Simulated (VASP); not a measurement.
# Si2Ni in VASP: relaxation of the atoms with LDA

Aim: the relaxation of the atoms of Si2Ni with LDA.

Everything below comes from runs of VASP 6.6.1. Logs are shortened: lines on timing, memory, paths and dates and some standing lists are left out, and cuts for length are marked.

**1. Starting point**

The cell holds a slab with vacuum, 6 atoms: a = 3.821 Å, b = 3.821 Å, c = 30.424 Å, α = 90.00°, β = 90.00°, γ = 120.00°.

The cell was built by a generator and needn't be a form met in nature.

**2. Relaxation of the atoms, LDA**

INCAR reads:

```
SYSTEM = Si2Ni
ALGO     = Fast           ! electronic algorithm
DIPOL    = 0.5 0.5 0.500
EDIFF    = 1E-6           ! SCF threshold, eV
EDIFFG   = -0.02          ! ionic threshold
ENCUT    = 520            ! plane-wave cutoff, eV
GGA      = CA             ! functional
IBRION   = 2              ! ionic algorithm
IDIPOL   = 3            
ISIF     = 2              ! what is computed and relaxed
ISMEAR   = 1              ! smearing method
KPAR     = 2            
LASPH    = .TRUE.         ! aspherical terms in the spheres
LCHARG   = .FALSE.        ! write CHGCAR
LDIPOL   = .TRUE.       
LREAL    = .FALSE.        ! projectors in reciprocal space
LWAVE    = .FALSE.        ! write WAVECAR
NELM     = 120            ! most SCF steps
NSW      = 90             ! ionic steps
PREC     = Accurate       ! precision mode
SIGMA    = 0.1            ! smearing width, eV
```

KPOINTS reads:

```
k-points
0
G
  10 10 1
  0 0 0
```

POSCAR reads:

```
Si2Ni
1.0
    3.8205120900      0.0000000000      0.0000000000
   -1.9102560000      3.3086605700      0.0000000000
    0.0000000000      0.0000000000     30.4236235800
Si Ni
4 2
Direct
    0.6666670000      0.3333330000      0.4246389600
    0.0000000000      1.0000000000      0.4748818300
    0.3333340000      0.6666660000      0.5251214400
    0.6666670000      0.3333330000      0.5753610400
    0.3333340000      0.6666660000      0.4497587600
    0.0000000000      1.0000000000      0.5502379800
```

Potentials or basis: VASP PAW LDA potentials, release 64 (Si, Ni).

Started as:

```bash
$ cat potpaw_LDA.64/Si/POTCAR potpaw_LDA.64/Ni/POTCAR > POTCAR
$ mpirun -np 2 vasp_std > vasp.out
```

OUTCAR:

```text
SYSTEM = Si2Ni
   EDIFF = 1E-6
   EDIFFG = -0.02
   ENCUT = 520
   GGA = CA
   IBRION = 2
   ISIF = 2
   ISMEAR = 1
   LASPH = .TRUE.
   LREAL = .FALSE.
   NELM = 120
   NSW = 90
   PREC = Accurate

 ion  position               nearest neighbor table
   1  0.667  0.333  0.425-   5 2.33   5 2.33   5 2.33   2 2.68   2 2.68   2 2.68
   2  0.000  0.000  0.475-   6 2.29   5 2.33   5 2.33   5 2.33   3 2.68   3 2.68   3 2.68   1 2.68
                             1 2.68   1 2.68
   3  0.333  0.667  0.525-   5 2.29   6 2.33   6 2.33   6 2.33   4 2.68   2 2.68   2 2.68   4 2.68
                             4 2.68   2 2.68
   4  0.667  0.333  0.575-   6 2.33   6 2.33   6 2.33   3 2.68   3 2.68   3 2.68
   5  0.333  0.667  0.450-   3 2.29   1 2.33   1 2.33   1 2.33   2 2.33   2 2.33   2 2.33
   6  0.000  0.000  0.550-   2 2.29   3 2.33   3 2.33   3 2.33   4 2.33   4 2.33   4 2.33

  LATTYP: Found a hexagonal cell.
 ALAT       =     3.8205120900
 C/A-ratio  =     7.9632318557

  Lattice vectors:

 A1 = (   3.8205120900,   0.0000000000,   0.0000000000)
 A2 = (  -1.9102560000,   3.3086605700,   0.0000000000)
 A3 = (   0.0000000000,   0.0000000000,  30.4236235800)

Analysis of symmetry for initial positions (statically):
=====================================================================
 Subroutine PRICEL returns:
 Original cell was already a primitive cell.

 Routine SETGRP: Setting up the symmetry group for a
 hexagonal supercell.

 Subroutine GETGRP returns: Found 12 space group operations
 (whereof  6 operations were pure point group operations)
 out of a pool of 24 trial point group operations.

The static configuration has the point symmetry C_3v.
 The point group associated with its full space group is D_3d.

Analysis of symmetry for dynamics (positions and initial velocities):
=====================================================================
 Subroutine PRICEL returns:
 Original cell was already a primitive cell.

 Routine SETGRP: Setting up the symmetry group for a
 hexagonal supercell.

 Subroutine GETGRP returns: Found 12 space group operations
 (whereof  6 operations were pure point group operations)
 out of a pool of 24 trial point group operations.

The dynamic configuration has the point symmetry C_3v.
 The point group associated with its full space group is D_3d.

 Subroutine INISYM returns: Found 12 space group operations
 (whereof  6 operations are pure point group operations),
 and found     1 'primitive' translations

----------------------------------------------------------------------------------------

                                     Primitive cell

  volume of cell :     384.5783

  direct lattice vectors                    reciprocal lattice vectors
     3.820512090  0.000000000  0.000000000     0.261745016  0.151118550  0.000000000
    -1.910256000  3.308660570  0.000000000     0.000000000  0.302237107  0.000000000
     0.000000000  0.000000000 30.423623580     0.000000000  0.000000000  0.032869194

  length of vectors
     3.820512090  3.820512106 30.423623580     0.302237109  0.302237107  0.032869194

  position of ions in fractional coordinates (direct lattice)
     0.666667000  0.333333000  0.424638960
     0.000000000  0.000000000  0.474881830
     0.333334000  0.666666000  0.525121440
     0.666667000  0.333333000  0.575361040
     0.333334000  0.666666000  0.449758760
     0.000000000  0.000000000  0.550237980

  ion indices of the primitive-cell ions
   primitive index   ion index
                 1           1
                 2           2
                 3           3
                 4           4
                 5           5
                 6           6

----------------------------------------------------------------------------------------

 KPOINTS: k-points

Automatic generation of k-mesh.
 Grid dimensions read from file:
 generate k-points for:   10   10    1

 Generating k-lattice:

  Cartesian coordinates                     Fractional coordinates (reciprocal lattice)
     0.026174502  0.015111855  0.000000000     0.100000000 -0.000000000  0.000000000
     0.000000000  0.030223711  0.000000000     0.000000000  0.100000000  0.000000000
     0.000000000  0.000000000  0.032869194     0.000000000  0.000000000  1.000000000

  Length of vectors
     0.030223711  0.030223711  0.032869194

  Shift w.r.t. Gamma in fractional coordinates (k-lattice)
     0.000000000  0.000000000  0.000000000

 Subroutine IBZKPT returns following result:
 ===========================================

 Found     14 irreducible k-points:

 Following reciprocal coordinates:
            Coordinates               Weight
  0.000000  0.000000  0.000000      1.000000
  0.100000  0.000000  0.000000      6.000000
  0.200000  0.000000  0.000000      6.000000
  0.300000  0.000000  0.000000      6.000000
  0.400000 -0.000000  0.000000      6.000000
  0.500000 -0.000000  0.000000      3.000000
  0.100000  0.100000  0.000000      6.000000
  0.200000  0.100000  0.000000     12.000000
  0.300000  0.100000  0.000000     12.000000
  0.400000  0.100000  0.000000     12.000000
  0.200000  0.200000  0.000000      6.000000
  0.300000  0.200000  0.000000     12.000000
  0.400000  0.200000  0.000000      6.000000
  0.300000  0.300000  0.000000      6.000000
   k-points           NKPTS =     14   k-points in BZ     NKDIM =     14   number of bands    NBANDS=     22
   number of dos      NEDOS =    301   number of ions     NIONS =      6
   total plane-waves  NPLWV = 188160
   dimension x,y,z NGX =    28 NGY =   28 NGZ =  240
   dimension x,y,z NGXF=    56 NGYF=   56 NGZF=  480
   ions per type =               4   2
   NGX,Y,Z   is equivalent  to a cutoff of  12.18, 12.18, 13.11 a.u.
   NGXF,Y,Z  is equivalent  to a cutoff of  24.37, 24.37, 26.23 a.u.
 SYSTEM =  Si2Ni
   PREC   = accura    normal or accurate (medium, high low for compatibility)
   ISTART =      0    job   : 0-new  1-cont  2-samecut
   ICHARG =      2    charge: 1-file 2-atom 10-const
   ISPIN  =      1    spin polarized calculation?
   LNONCOLLINEAR =      F non collinear calculations
   LSORBIT =      F    spin-orbit coupling
   LASPH  =      T    aspherical Exc in radial PAW
   ENCUT  =  520.0 eV  38.22 Ry    6.18 a.u.   7.10  7.10 56.57*2*pi/ulx,y,z
   NELM   =    120;   NELMIN=  2; NELMDL= -5     # of ELM steps
   EDIFF  = 0.1E-05   stopping-criterion for ELM
   LREAL  =      F    real-space projection
   EDIFFG = -.2E-01   stopping-criterion for IOM
   NSW    =     90    number of steps for IOM
   IBRION =      2    ionic relax: 0-MD 1-quasi-New 2-CG
   NFREE  =      1    steps in history (QN), initial steepest desc. (CG)
   ISIF   =      2    stress and relaxation
   ISYM   =      2    0-nonsym 1-usesym 2-fastsym
   POTIM  = 0.5000    time-step for ionic-motion
   TEBEG  =    0.0;   TEEND  =   0.0 temperature during run
   PSTRESS=    0.0 pullay stress
   NELECT =      36.0000    total number of electrons
   NUPDOWN=      -1.0000    fix difference up-down
   EMIN   =  10.00;   EMAX   =-10.00  energy-range for DOS
   EFERMI =   0.00;   METHOD = LEGACY
   ISMEAR =     1;   SIGMA  =   0.10  broadening in eV -4-tet -1-fermi 0-gaus
   EFERMI_NEDOS =   21; number of points for ismear=-14 and -15
   IALGO  =     68    algorithm
   IMIX   =      4    mixing-type and parameters
     AMIX     =   0.40;   BMIX     =  1.00
     AMIX_MAG =   1.60;   BMIX_MAG =  1.00
  volume/ion in A,a.u.               =      64.10       432.54
  Fermi-wavevector in a.u.,A,eV,Ry     =   0.743328  1.404687  7.517725  0.552537
  Thomas-Fermi vector in A             =   1.838418
   LORBIT       =      0    0 simple, 1 ext, 2 COOP (PROOUT), +10 PAW based schemes
   GGA     = CA    functional components
   LHFCALC =     F    Hartree Fock is set to
   AEXX    =    0.0000 exact exchange contribution
   IVDW    =     0    specifies the selected vdW correction
   LEPSILON=     F    determine dielectric tensor
   LRPA    =     F    only Hartree local field effects (RPA)
 conjugate gradient relaxation of ions
 non-spin polarized calculation
 RMM-DIIS sequential band-by-band and
 Methfessel and Paxton  Order N= 1 SIGMA  =   0.10
  energy-cutoff  :      520.00
  volume of cell :      384.58
 maximum number of plane-waves:     10405
   NGX = 15   NGY = 15   NGZ =113

 dipolmoment           0.000000      0.000000      0.000004 electrons x Angstroem

--------------------------------------- Ionic step        1  -------------------------------------------

 number of electron      35.9999997 magnetization

 Free energy of the ion-electron system (eV)
  ---------------------------------------------------
  ext. energy  EPLUGINS =         0.00000000
  ---------------------------------------------------
  free energy    TOTEN  =       -37.56431380 eV

  energy without entropy =      -37.56015088  energy(sigma->0) =      -37.56292616

------------------------ aborting loop because EDIFF is reached ----------------------------------------

  FORCE on cell =-STRESS in cart. coord.  units (eV):
  Direction    XX          YY          ZZ          XY          YZ          ZX
  --------------------------------------------------------------------------------------
  -------------------------------------------------------------------------------------
  Total       -5.4019088     -5.4019090     -2.1014316     -0.0000001     -0.0000000     -0.0000000
  in kB      -22.5046934    -22.5046940     -8.7546968     -0.0000003     -0.0000000     -0.0000000
  external PRESSURE =     -17.9213614 kB  Pullay stress =       0.0000000 kB
[... 265 lines left out ...]
  energy  without entropy=      -37.6895618529  energy(sigma->0) =      -37.69080685

--------------------------------------- Ionic step        8  -------------------------------------------

 number of electron      35.9999997 magnetization

 dipolmoment           0.000000      0.000000     -0.000034 electrons x Angstroem

 Free energy of the ion-electron system (eV)
  ---------------------------------------------------
  ext. energy  EPLUGINS =         0.00000000
  ---------------------------------------------------
  free energy    TOTEN  =       -37.69147431 eV

  energy without entropy =      -37.68962049  energy(sigma->0) =      -37.69085637

 E-fermi :  -1.6416     XC(G=0):  -2.9987

 val. band max:       -1.6458039431   @ k =   0.5000  -0.0000   0.0000
 cond. band min:      -1.5910543489   @ k =   0.4000   0.1000   0.0000
 fundamental gap:      0.0547495941
 Fermi energy:        -1.6416444110

 k-point     1 :       0.0000    0.0000    0.0000
  band No.  band energies     occupation
      1     -14.8751      2.00000
      2     -12.9964      2.00000
      3      -9.0958      2.00000
      4      -6.6859      2.00000
      5      -6.6858      2.00000
      6      -6.5148      2.00000
[... 339 lines left out ...]
     21       1.2219      0.00000
     22       1.8821      0.00000

------------------------ aborting loop because EDIFF is reached ----------------------------------------

 vacuum level on the upper side and lower side of the slab       (xc-potential included)        -0.010        -0.009

  FORCE on cell =-STRESS in cart. coord.  units (eV):
  Direction    XX          YY          ZZ          XY          YZ          ZX
  --------------------------------------------------------------------------------------
  -------------------------------------------------------------------------------------
  Total       -3.1343710     -3.1343711      0.0694173     -0.0000000      0.0000000      0.0000000
  in kB      -13.0579876    -13.0579880      0.2891969     -0.0000002      0.0000000      0.0000000
  external PRESSURE =      -8.6089262 kB  Pullay stress =       0.0000000 kB

 VOLUME and BASIS-vectors are now :
 -----------------------------------------------------------------------------
  energy-cutoff  :      520.00
  volume of cell :      384.58
      direct lattice vectors                 reciprocal lattice vectors
     3.820512090  0.000000000  0.000000000     0.261745016  0.151118550  0.000000000
    -1.910256000  3.308660570  0.000000000     0.000000000  0.302237107  0.000000000
     0.000000000  0.000000000 30.423623580     0.000000000  0.000000000  0.032869194
[... 12 lines left out ...]
  FREE ENERGIE OF THE ION-ELECTRON SYSTEM (eV)
  ---------------------------------------------------
  free  energy   TOTEN  =       -37.6914743131 eV

  energy  without entropy=      -37.6896204945  energy(sigma->0) =      -37.69085637

 reached required accuracy - stopping structural energy minimisation

 vacuum level on the upper side and lower side of the slab         3.027         3.028
```

Wall time 5.3 min (2 MPI ranks of Intel Xeon Platinum 8559C (Emerald Rapids), shared host); peak memory 0.4 GiB.

Results:

```yaml
Free_energy: -37.6915 eV
Energy_gained_by_relaxing: 21.2 meV/atom
Ionic_steps: 8
Largest_force_after_relaxing: 0.018 eV/Å
Band_gap_on_the_k_mesh: none (metal or under the smearing width)
```

Forces in eV/Å, atoms in the order of the input:
```
Si   0.000  0.000 -0.017
Si   0.000  0.000  0.018
Si   0.000  0.000 -0.018
Si   0.000  0.000  0.017
Ni   0.000  0.000 -0.017
Ni   0.000  0.000  0.017
```

Step by step:
| step | energy change (eV) | largest force (eV/Å) | pressure (GPa) |
| --- | --- | --- | --- |
| 1 | 0.0000 | 0.6594 | -1.79 |
| 2 | -0.0584 | 0.4909 | -1.65 |
| 3 | -0.0993 | 0.3171 | -1.35 |
| 4 | -0.1163 | 0.1499 | -1.17 |
| 5 | -0.1249 | 0.0911 | -0.93 |
| 6 | -0.1249 | 0.0981 | -0.91 |
| 7 | -0.1271 | 0.0290 | -0.87 |
| 8 | -0.1272 | 0.0180 | -0.86 |

Final structure:
```
CELL_PARAMETERS angstrom
3.82051 0.00000 0.00000
-1.91026 3.30866 0.00000
0.00000 0.00000 30.42362
ATOMIC_POSITIONS crystal
Si 0.66667 0.33333 0.42950
Si 0.00000 0.00000 0.47294
Si 0.33333 0.66667 0.52706
Si 0.66667 0.33333 0.57050
Ni 0.33333 0.66667 0.45106
Ni 0.00000 0.00000 0.54894
```

Levels at points of the mesh, in eV from the Fermi level:
| k point | band 15 | band 16 | band 17 | band 18 | band 19 | band 20 | band 21 | band 22 |
| --- | --- | --- | --- | --- | --- | --- | --- | --- |
| (0.00, 0.00, 0.00) | -0.14 | -0.14 | 1.27 | 1.27 | 1.39 | 1.39 | 1.71 | 2.29 |
| (0.50, 0.00, 0.00) | -2.88 | -2.18 | -1.98 | -1.48 | 0.00 | 0.48 | 1.60 | 2.22 |

Spin polarisation is off, so any magnetic state and its effect on volume and gap are missing.
